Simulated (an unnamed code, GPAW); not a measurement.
## Geometry or basis: what sets the conductance of ethane-1,2-diamine between two Au chains

Wanted: T(E) of ethane-1,2-diamine between two Au chains at a relaxed geometry in two programs, beside the unrelaxed structure.

Method: unnamed-code plane waves; relaxation of the junction with the lead ends held, in the first sound run; inputs show where later runs differ, in GPAW 26.7.0 and the unnamed code.

## 1. Starting point

The cell holds 24 atoms: 12 Au, 2 N, 8 H and 2 C. Its edges and angles: a = 9.060 Å, b = 9.000 Å, c = 35.929 Å, α = 90.0°, β = 90.0°, γ = 90.0°. Regions: left lead, 6 atoms (6 Au); channel, 12 atoms (2 N, 8 H and 2 C); right lead, 6 atoms (6 Au). Vacuum lies along a and b. The structure is stacked along c, and the current runs across the ab planes.

## 2. Relaxing the atoms

Transmission follows bond lengths closely, so the atoms between the held lead ends are relaxed first, from a slightly shaken start that lets symmetry break.

Input file input.yaml:

```yaml
crystal:
  lattice:
    - [9.0599699127, 0.0, 0.0]
    - [0.0, 9.0, 0.0]
    - [0.0, 0.0, 35.9293290051]
  atoms:
    - { symbol: Au, position: [0.5, 0.5, 0.0361821397] }
    - { symbol: Au, position: [0.5, 0.5, 0.108546419] }
    - { symbol: Au, position: [0.5, 0.5, 0.1809106983] }
    - { symbol: Au, position: [0.5, 0.5, 0.2532749776] }
    - { symbol: Au, position: [0.5044726881, 0.5011436353, 0.3246681922] }
    - { symbol: Au, position: [0.4993805085, 0.4988684513, 0.3978134328] }
    - { symbol: "N", position: [0.4277105045, 0.4957366265, 0.451526303] }
    - { symbol: H, position: [0.3549863034, 0.5897718169, 0.4541902525] }
    - { symbol: H, position: [0.3609197529, 0.4072958594, 0.454926751] }
    - { symbol: H, position: [0.6073362066, 0.5947746206, 0.4772979234] }
    - { symbol: H, position: [0.6033744698, 0.4034932552, 0.4761423173] }
    - { symbol: C, position: [0.5370432861, 0.4940991972, 0.481443125] }
    - { symbol: C, position: [0.4654482569, 0.5045237384, 0.5188793266] }
    - { symbol: H, position: [0.3869407508, 0.5933927775, 0.5225348327] }
    - { symbol: H, position: [0.4003759008, 0.4039542572, 0.5238328354] }
    - { symbol: H, position: [0.6383717156, 0.4078276814, 0.5462722573] }
    - { symbol: H, position: [0.6451513149, 0.5885181529, 0.5463076599] }
    - { symbol: "N", position: [0.5796337023, 0.497091423, 0.54925346] }
    - { symbol: Au, position: [0.4955481402, 0.4992142275, 0.6026890146] }
    - { symbol: Au, position: [0.5039488347, 0.4953609332, 0.6722522352] }
    - { symbol: Au, position: [0.5, 0.5, 0.7467250224] }
    - { symbol: Au, position: [0.5, 0.5, 0.8190893017] }
    - { symbol: Au, position: [0.5, 0.5, 0.891453581] }
    - { symbol: Au, position: [0.5, 0.5, 0.9638178603] }
kpoints:
  mp_grid: { grid: [1, 1, 2] }
hamiltonian:
  xc: pbe
scf:
  occupations: { method: fermi_dirac, width: 0.1 }
relax:
  f_tol: 0.03
  max_steps: 80
  constraints: [{ sites: [0, 1, 2, 3, 20, 21, 22, 23] }]
```

Started as:

```
$ dft run input.yaml --threads 4 --pin off --max-ram 8192MiB --backend cpu --events-out ev --progress --plain --runs-dir out
```

Numbers of over 12 decimals in the logs are rounded to 6 here.

The log of the run:

```text
Engine: dft, aarch64-unknown-linux-gnu
Pseudopotentials: kind: paw
Pseudopotential: Au, paw, valence charge 19, recommended cutoff 420 eV (normal), Au.paw
Pseudopotential: N, paw, valence charge 5, recommended cutoff 420 eV (normal), N.paw
Pseudopotential: H, paw, valence charge 1, recommended cutoff 420 eV (normal), H.paw
Pseudopotential: C, paw, valence charge 4, recommended cutoff 420 eV (normal), C.paw
Functional definition: PBE
  parameter kappa = 0.804
  parameter beta = 0.066725
  exchange = pbe_x(kappa = kappa, mu = beta*pi^2/3)
  correlation = pbe_c(beta = beta)
Crystal: 24 atoms, lattice volume = 2929.668 Å³
Basis set: ecut = 420 eV, 57221 PW (Γ), exchange–correlation on 128×128×486 points (8 copies of the dense FFT grid, shifted against one another)
Bands: 153, of which v1, the nominal top of the filled ones, is band 127 counted from 1 (126 counted from 0)
Symmetry: 1 space group operations
Space group: P1 (ITA 1), of the structure as read, at distance tolerance 1.4e-4 Å
k-points: 2
Non-local potential: Au, projectors of the file, l = 0: 3, l = 1: 2, l = 2: 2, l = 3: 1
Non-local potential: N, projectors of the file, l = 0: 2, l = 1: 2, l = 2: 1
Non-local potential: H, projectors of the file, l = 0: 2, l = 1: 1
Non-local potential: C, projectors of the file, l = 0: 2, l = 1: 2, l = 2: 1
PAW form: soft (Blöchl's): semilocal exchange-correlation on the pseudo side does not see the compensation charge
PAW one-centre angular grid: Au, 590 points (default); XC on 64 Gauss nodes
PAW one-centre angular grid: N, 110 points (default); XC on 64 Gauss nodes
PAW one-centre angular grid: H, 110 points (default); XC on 64 Gauss nodes
PAW one-centre angular grid: C, 110 points (default); XC on 64 Gauss nodes
Initial density: superposition of atomic densities (neutral atoms: chi_scale 0, normalization atom), corrected by the library's trained network
Initial wavefunctions: pseudopotential atomic-orbital guess
Functional: x = pbe(κ = 0.804, μ = 0.219515), c = pbe(β = 0.066725)
SCF iter   1: F=—  HF=-159174.164976 eV  |F-HF|=—  |Δ(HF+E_count)|=         —  Δρ=5.06e-3  dr2=7.83e0  ethr=1.77e-3  ⟨swp⟩=8.5  Hψ=1345  notcnv=0  defer=4
preconditioner: auto → LDOS  [insulator: Δε(μ)=0.252 eV  Ē_g=6.796 eV  σ=0.100 eV  W_gap=0.55  n_scr=304 (ndim 8)  ℏωp=8.5 eV  f_vac=0.781  D(μ)=7.18/eV (n_scr^D=6)  ε∞_Penn≈2.6  β→1.0]
SCF iter   2: F=—  HF=-159173.507306 eV  |F-HF|=—  |Δ(HF+E_count)|=   6.58e-1  Δρ=4.74e-3  dr2=9.52e-1  ethr=1.77e-3  ⟨swp⟩=3.0  Hψ=609  notcnv=0  defer=34
SCF iter   3: F=—  HF=-159173.435785 eV  |F-HF|=—  |Δ(HF+E_count)|=   7.15e-2  Δρ=2.80e-3  dr2=3.29e-1  ethr=3.75e-4  ⟨swp⟩=3.0  Hψ=611  notcnv=0  defer=32
SCF iter   4: F=—  HF=-159173.377125 eV  |F-HF|=—  |Δ(HF+E_count)|=   5.87e-2  Δρ=5.55e-4  dr2=1.87e-2  ethr=1.29e-4  ⟨swp⟩=2.0  Hψ=515  notcnv=0  defer=32
SCF iter   5: F=—  HF=-159173.381320 eV  |F-HF|=—  |Δ(HF+E_count)|=   4.20e-3  Δρ=3.28e-4  dr2=7.41e-3  ethr=7.38e-6  ⟨swp⟩=3.0  Hψ=506  notcnv=0  defer=32
SCF iter   6: F=—  HF=-159173.380834 eV  |F-HF|=—  |Δ(HF+E_count)|=   4.86e-4  Δρ=1.17e-4  dr2=1.19e-3  ethr=2.92e-6  ⟨swp⟩=2.0  Hψ=424  notcnv=0  defer=32
SCF iter   7: F=—  HF=-159173.380856 eV  |F-HF|=—  |Δ(HF+E_count)|=   2.17e-5  Δρ=6.30e-5  dr2=2.90e-4  ethr=4.67e-7  ⟨swp⟩=2.0  Hψ=417  notcnv=0  defer=32
SCF iter   8: F=—  HF=-159173.380877 eV  |F-HF|=—  |Δ(HF+E_count)|=   2.12e-5  Δρ=3.15e-5  dr2=6.91e-5  ethr=1.14e-7  ⟨swp⟩=2.0  Hψ=408  notcnv=0  defer=32
SCF iter   9: F=-159173.380893 eV  HF=-159173.380894 eV  |F-HF|=9.09e-7  |Δ(HF+E_count)|=   1.76e-5  Δρ=1.46e-5  dr2=1.42e-5  ethr=8.86e-9  ⟨swp⟩=5.0  Hψ=975  notcnv=0
SCF 1 converged in 9 iterations: F = -159173.380893 eV  dr2 = 1.42e-5
  greatest PAW one-centre occupation: 1.000 electrons in one spin orbital (limit 2), on the Au atom at site 5 (counted from 0), in its partial waves of l = 0
relax step   1: F+E_penalty+E_count = -159173.38089347 eV  Δ(F+E_penalty+E_count) = +0.000e0 eV  max|allowed force component| = 3.505e0 eV/Å  Δτ_max = 0.0000 Å  (9 SCF iters, dr2 threshold 2.25e-5 eV, accepted)
Initial density: handed on by an earlier stage of this run
Initial wavefunctions: those handed on with the density
iter 1 solved again at ethr=1.27e-4 eV; its pass at ethr=3.10e-3 eV (dr2=3.23e-1 eV) is discarded
SCF iter   1: F=—  HF=-159173.973463 eV  |F-HF|=—  |Δ(HF+E_count)|=         —  Δρ=4.40e-3  dr2=3.87e-1  ethr=1.27e-4  ⟨swp⟩=2.0  Hψ=1038  notcnv=0  defer=28
eigensolver tolerance schedule calibrated: the retry pair's looser diagonalisation under-reported the residual by θ = 0.17 (0.12/decade); ethr = c·dr2/N_el runs at the constant in force after the calibration composes with the one it found (an armed cap, an earlier calibration), c = 6.9e-2
preconditioner: auto → LDOS  [metal: Δε(μ)=0.039 eV  Ē_g=6.509 eV  σ=0.100 eV  W_gap=0.10  n_scr=304 (ndim 8)  ℏωp=8.5 eV  f_vac=0.783  D(μ)=13.19/eV (n_scr^D=38)  β→1.0]
SCF iter   2: F=—  HF=-159173.961682 eV  |F-HF|=—  |Δ(HF+E_count)|=   1.18e-2  Δρ=2.09e-3  dr2=2.08e-1  ethr=1.06e-4  ⟨swp⟩=3.0  Hψ=644  notcnv=0  defer=28
SCF iter   3: F=—  HF=-159173.907661 eV  |F-HF|=—  |Δ(HF+E_count)|=   5.40e-2  Δρ=6.82e-4  dr2=2.88e-2  ethr=5.69e-5  ⟨swp⟩=3.0  Hψ=608  notcnv=0  defer=30
SCF iter   4: F=—  HF=-159173.902495 eV  |F-HF|=—  |Δ(HF+E_count)|=   5.17e-3  Δρ=1.65e-4  dr2=1.47e-3  ethr=7.86e-6  ⟨swp⟩=2.0  Hψ=504  notcnv=0  defer=30
SCF iter   5: F=—  HF=-159173.902435 eV  |F-HF|=—  |Δ(HF+E_count)|=   5.98e-5  Δρ=6.13e-5  dr2=3.49e-4  ethr=4.01e-7  ⟨swp⟩=2.0  Hψ=500  notcnv=0  defer=30
SCF iter   6: F=-159173.902409 eV  HF=-159173.902459 eV  |F-HF|=4.98e-5  |Δ(HF+E_count)|=   2.31e-5  Δρ=3.28e-5  dr2=9.37e-5  ethr=2.73e-8  ⟨swp⟩=3.0  Hψ=1093  notcnv=0
SCF 2 converged in 6 iterations: F = -159173.902409 eV  dr2 = 9.37e-5
  greatest PAW one-centre occupation: 1.000 electrons in one spin orbital (limit 2), on the Au atom at site 18 (counted from 0), in its partial waves of l = 0
relax step   2: F+E_penalty+E_count = -159173.90240880 eV  Δ(F+E_penalty+E_count) = -5.215e-1 eV  max|allowed force component| = 1.591e0 eV/Å  Δτ_max = 0.1920 Å  (6 SCF iters, dr2 threshold 1.00e-4 eV, accepted)
SCF iter   1: F=—  HF=-159174.255693 eV  |F-HF|=—  |Δ(HF+E_count)|=         —  Δρ=3.92e-3  dr2=3.47e-1  ethr=1.41e-3  ⟨swp⟩=4.5  Hψ=663  notcnv=0  defer=30
preconditioner: auto → LDOS  [metal: Δε(μ)=0.227 eV  Ē_g=6.471 eV  σ=0.100 eV  W_gap=0.45  n_scr=304 (ndim 8)  ℏωp=8.5 eV  f_vac=0.782  D(μ)=11.66/eV (n_scr^D=28)  β→1.0]
SCF iter   2: F=—  HF=-159174.253691 eV  |F-HF|=—  |Δ(HF+E_count)|=   2.00e-3  Δρ=1.96e-3  dr2=2.20e-1  ethr=1.37e-4  ⟨swp⟩=3.0  Hψ=603  notcnv=0  defer=32
[...]
relax step   9: F+E_penalty+E_count = -159174.63761897 eV  Δ(F+E_penalty+E_count) = -7.458e-3 eV  max|allowed force component| = 1.966e-1 eV/Å  Δτ_max = 0.1987 Å  (6 SCF iters, dr2 threshold 1.11e-5 eV, accepted)
relax step  10: F+E_penalty+E_count = -159174.65470199 eV  Δ(F+E_penalty+E_count) = -1.708e-2 eV  max|allowed force component| = 5.515e-2 eV/Å  Δτ_max = 0.2000 Å  (6 SCF iters, dr2 threshold 3.87e-5 eV, accepted)
relax step  11: F+E_penalty+E_count = -159174.66046252 eV  Δ(F+E_penalty+E_count) = -5.761e-3 eV  max|allowed force component| = 5.338e-2 eV/Å  Δτ_max = 0.1935 Å  (9 SCF iters, accepted)
relax step  12: F+E_penalty+E_count = -159174.66418122 eV  Δ(F+E_penalty+E_count) = -3.719e-3 eV  max|allowed force component| = 7.940e-2 eV/Å  Δτ_max = 0.1927 Å  (9 SCF iters, accepted)
relax step  13: F+E_penalty+E_count = -159174.66682954 eV  Δ(F+E_penalty+E_count) = -2.648e-3 eV  max|allowed force component| = 7.252e-2 eV/Å  Δτ_max = 0.1315 Å  (6 SCF iters, dr2 threshold 5.91e-6 eV, accepted)
relax step  14: F+E_penalty+E_count = -159174.67004065 eV  Δ(F+E_penalty+E_count) = -3.211e-3 eV  max|allowed force component| = 5.598e-2 eV/Å  Δτ_max = 0.1791 Å  (7 SCF iters, dr2 threshold 4.39e-6 eV, accepted)
relax step  15: F+E_penalty+E_count = -159174.67211569 eV  Δ(F+E_penalty+E_count) = -2.075e-3 eV  max|allowed force component| = 3.225e-2 eV/Å  Δτ_max = 0.1212 Å  (7 SCF iters, dr2 threshold 1.87e-6 eV, accepted)
relax step  16: F+E_penalty+E_count = -159174.67281986 eV  Δ(F+E_penalty+E_count) = -7.042e-4 eV  max|allowed force component| = 5.889e-2 eV/Å  Δτ_max = 0.1593 Å  (9 SCF iters, accepted)
relax step  17: F+E_penalty+E_count = -159174.67419062 eV  Δ(F+E_penalty+E_count) = -1.371e-3 eV  max|allowed force component| = 2.562e-2 eV/Å  Δτ_max = 0.0324 Å  (6 SCF iters, dr2 threshold 1.15e-6 eV, accepted)
relax step  18: F+E_penalty+E_count = -159174.67419105 eV  Δ(F+E_penalty+E_count) = -4.313e-7 eV  max|allowed force component| = 2.562e-2 eV/Å  Δτ_max = 0.0000 Å  (3 SCF iters, accepted)
relax step  19: F+E_penalty+E_count = -159174.67482180 eV  Δ(F+E_penalty+E_count) = -6.308e-4 eV  max|allowed force component| = 1.936e-2 eV/Å  Δτ_max = 0.0514 Å  (7 SCF iters, accepted)
relax step  20: F+E_penalty+E_count = -159174.67535851 eV  Δ(F+E_penalty+E_count) = -5.367e-4 eV  max|allowed force component| = 1.743e-2 eV/Å  Δτ_max = 0.1008 Å  (7 SCF iters, accepted)
SCF iter   1: F=—  HF=-159174.678832 eV  |F-HF|=—  |Δ(HF+E_count)|=         —  Δρ=1.24e-3  dr2=2.27e-2  ethr=8.48e-5  ⟨swp⟩=3.5  Hψ=805  notcnv=0  defer=25
preconditioner: auto → LDOS  [insulator: Δε(μ)=0.267 eV  Ē_g=6.423 eV  σ=0.100 eV  W_gap=0.54  n_scr=304 (ndim 8)  ℏωp=8.5 eV  f_vac=0.781  D(μ)=10.32/eV (n_scr^D=28)  ε∞_Penn≈2.8  β→1.0]
SCF iter   2: F=—  HF=-159174.679665 eV  |F-HF|=—  |Δ(HF+E_count)|=   8.33e-4  Δρ=5.89e-4  dr2=1.72e-2  ethr=8.95e-6  ⟨swp⟩=3.0  Hψ=593  notcnv=0  defer=25
SCF iter   3: F=—  HF=-159174.674488 eV  |F-HF|=—  |Δ(HF+E_count)|=   5.18e-3  Δρ=1.54e-4  dr2=1.37e-3  ethr=6.76e-6  ⟨swp⟩=2.0  Hψ=499  notcnv=0  defer=25
SCF iter   4: F=—  HF=-159174.674164 eV  |F-HF|=—  |Δ(HF+E_count)|=   3.25e-4  Δρ=3.89e-5  dr2=4.37e-5  ethr=5.38e-7  ⟨swp⟩=2.0  Hψ=503  notcnv=0  defer=25
SCF iter   5: F=—  HF=-159174.675576 eV  |F-HF|=—  |Δ(HF+E_count)|=   1.41e-3  Δρ=8.77e-6  dr2=1.65e-6  ethr=1.72e-8  ⟨swp⟩=3.0  Hψ=521  notcnv=0  defer=25
SCF iter   6: F=—  HF=-159174.675576 eV  |F-HF|=—  |Δ(HF+E_count)|=   4.16e-7  Δρ=2.41e-6  dr2=2.13e-7  ethr=6.51e-10  ⟨swp⟩=2.0  Hψ=511  notcnv=0  defer=25
SCF iter   7: F=-159174.675576 eV  HF=-159174.675576 eV  |F-HF|=3.09e-9  |Δ(HF+E_count)|=   1.07e-7  Δρ=8.52e-7  dr2=3.90e-8  ethr=3.94e-11  ⟨swp⟩=5.0  Hψ=972  notcnv=0
SCF 21 converged in 7 iterations: F = -159174.675576 eV  dr2 = 3.90e-8
relax step  21: F+E_penalty+E_count = -159174.67557645 eV  Δ(F+E_penalty+E_count) = -2.179e-4 eV  max|allowed force component| = 1.971e-2 eV/Å  Δτ_max = 0.0583 Å  (7 SCF iters, accepted)
SCF converged after 7 iterations
Free energy (F): -159174.675576 eV
Harris-Foulkes:  -159174.675576 eV  (|F-HF|=3.09e-9)
Internal energy: -159174.311106 eV  (E = F + TS)
E sigma→0 (E₀):  -159174.493341 eV
Entropy (-TS):   -0.364471 eV (-15.186 meV/atom)
Fermi energy:    -3.542699 eV
--- Per-component energies (eV) ---
  E_band       = -7801.927717
  E_kinetic    = 7822.715074
  E_local      = -80835.932257  (includes V_loc(G=0)·N_el)
  E_nonlocal   = 1056.741995
  E_hartree    = 36104.876697
  E_xc         = -3000.126361
  E_vxc        = -3630.559767  (∫ρ·V_xc dr)
  E_paw        = -116952.387943  (= ΣΔE_a)
  E_vpaw       = -4424.655081  (= ΣTr[D̂ρ^β])
  E_aug_tail   = 0.006671  (compensation charges beyond the density's cutoff)
  E_ewald      = -3370.204982
  E_smearing   = -0.364471  (= −TS)
  E_closure    = 0.000000  (closes the sum)
  Σ components = -159174.675576   (vs F -159174.675576, Δ=0.00e0)
--- Forces (eV/Å), atoms counted from 1 ---
  atom   1  Au     0.00029337     0.00240082     0.04011780
  atom   2  Au     0.01898371     0.00283646    -0.11011078
  atom   3  Au     0.07921527    -0.00079944     0.25342317
  atom   4  Au    -0.09401388    -0.00842463     0.13172313
  atom   5  Au    -0.00593759    -0.00037264    -0.00041831
  atom   6  Au     0.00382994     0.00075803     0.00018210
  atom   7  N     -0.01085832     0.00575340     0.00964762
  atom   8  H      0.01317666    -0.01091316    -0.00109262
  atom   9  H      0.00532952     0.00961842     0.00212003
  atom  10  H     -0.00861701    -0.01127114    -0.00346907
  atom  11  H     -0.00843081     0.01436433     0.00155591
  atom  12  C     -0.00092350    -0.00180033    -0.00810262
  atom  13  C      0.01516585    -0.00250172     0.01557340
  atom  14  H     -0.00119194     0.00449095    -0.00099965
  atom  15  H     -0.00259533    -0.00050156    -0.00201915
  atom  16  H      0.00410176    -0.00754864    -0.00001252
  atom  17  H      0.00121460     0.00784091    -0.00479670
  atom  18  N     -0.01971152    -0.00141729    -0.01030474
  atom  19  Au    -0.00080538    -0.00145248     0.00533977
  atom  20  Au     0.01077315     0.00417803    -0.00197638
  atom  21  Au     0.09288025     0.02954757    -0.13434695
  atom  22  Au    -0.07100204    -0.03226194    -0.25250727
  atom  23  Au    -0.01951846    -0.00477945     0.11081881
  atom  24  Au    -0.00127466     0.00225796    -0.04038381
  max |Σ_I F_I| component: 8.36e-5 eV/Å
--- Relaxed structure (21 steps of the walk, 21 accepted, 0 SCFs on fresh bases) ---
  F+E_penalty+E_count = -159174.67557645 eV   max|allowed force component| = 1.971e-2 eV/Å
  atoms:
    - { symbol: Au, position: [0.5, 0.5, 0.0361821397] }
    - { symbol: Au, position: [0.5, 0.5, 0.108546419] }
    - { symbol: Au, position: [0.5, 0.5, 0.1809106983] }
    - { symbol: Au, position: [0.5, 0.5, 0.253275] }
    - { symbol: Au, position: [0.614266, 0.501611, 0.321103] }
    - { symbol: Au, position: [0.529493, 0.490190, 0.388947] }
    - { symbol: N, position: [0.451203, 0.476006, 0.448386] }
    - { symbol: H, position: [0.369200, 0.554258, 0.449140] }
    - { symbol: H, position: [0.399931, 0.374645, 0.448890] }
    - { symbol: H, position: [0.603824, 0.601179, 0.479150] }
    - { symbol: H, position: [0.636316, 0.407515, 0.478945] }
    - { symbol: C, position: [0.549496, 0.492315, 0.481285] }
    - { symbol: C, position: [0.468441, 0.477894, 0.518995] }
    - { symbol: H, position: [0.380686, 0.561692, 0.521162] }
    - { symbol: H, position: [0.415251, 0.368554, 0.521239] }
    - { symbol: H, position: [0.648782, 0.418571, 0.551455] }
    - { symbol: H, position: [0.615767, 0.597713, 0.551596] }
    - { symbol: N, position: [0.565841, 0.495726, 0.552014] }
    - { symbol: Au, position: [0.484415, 0.479341, 0.611113] }
    - { symbol: Au, position: [0.397233, 0.456300, 0.678589] }
    - { symbol: Au, position: [0.5, 0.5, 0.746725] }
    - { symbol: Au, position: [0.5, 0.5, 0.819089] }
    - { symbol: Au, position: [0.5, 0.5, 0.891454] }
    - { symbol: Au, position: [0.5, 0.5, 0.9638178603] }
```

The job ended after 8 min (4 threads of Arm Neoverse N1, shared host; peak memory 4.1 GiB; 31 min of CPU time).

The steps of the relaxation:

```tsv
step	energy less that of the first step (eV)	largest force component (eV/Å)
1	0.0000	3.5046
2	-0.5215	1.5911
3	-0.8100	0.5414
4	-0.9809	0.3902
5	-1.1010	0.3706
6	-1.1855	0.1366
7	-1.2309	0.0818
8	-1.2493	0.1756
9	-1.2567	0.1966
10	-1.2738	0.0552
11	-1.2796	0.0534
12	-1.2833	0.0794
13	-1.2859	0.0725
14	-1.2891	0.0560
15	-1.2912	0.0323
16	-1.2919	0.0589
17	-1.2933	0.0256
18	-1.2933	0.0256
19	-1.2939	0.0194
20	-1.2945	0.0174
21	-1.2947	0.0197
```

The atoms that moved most (Å):

```tsv
atom	dx	dy	dz	length
Au20	-0.967	-0.352	0.228	1.054
Au5	0.995	0.004	-0.128	1.003
H9	0.353	-0.294	-0.217	0.508
Au6	0.273	-0.078	-0.319	0.427
H8	0.129	-0.320	-0.181	0.389
Au19	-0.101	-0.179	0.303	0.366
H15	0.135	-0.319	-0.093	0.358
H17	-0.266	0.083	0.190	0.337
```

Numbers from this step:

| Property | Result |
| --- | --- |
| free energy | -159174.6756 eV |
| smearing term TS | 0.3645 eV |
| symmetry operations | 1 |

The relaxation lowered the energy of the cell by 1.29 eV.

(Part 1 of 3 ends here.)

[Logs are printed without paths, hosts, clocks, repeated set-up lines and the standing remarks that a program may print on its own settings, such as how far it seeks lower states.]

[Hosts, paths, dates, database ids (printed as entryN), source tags and the programs' standing remarks are cut or masked in the printed files.]
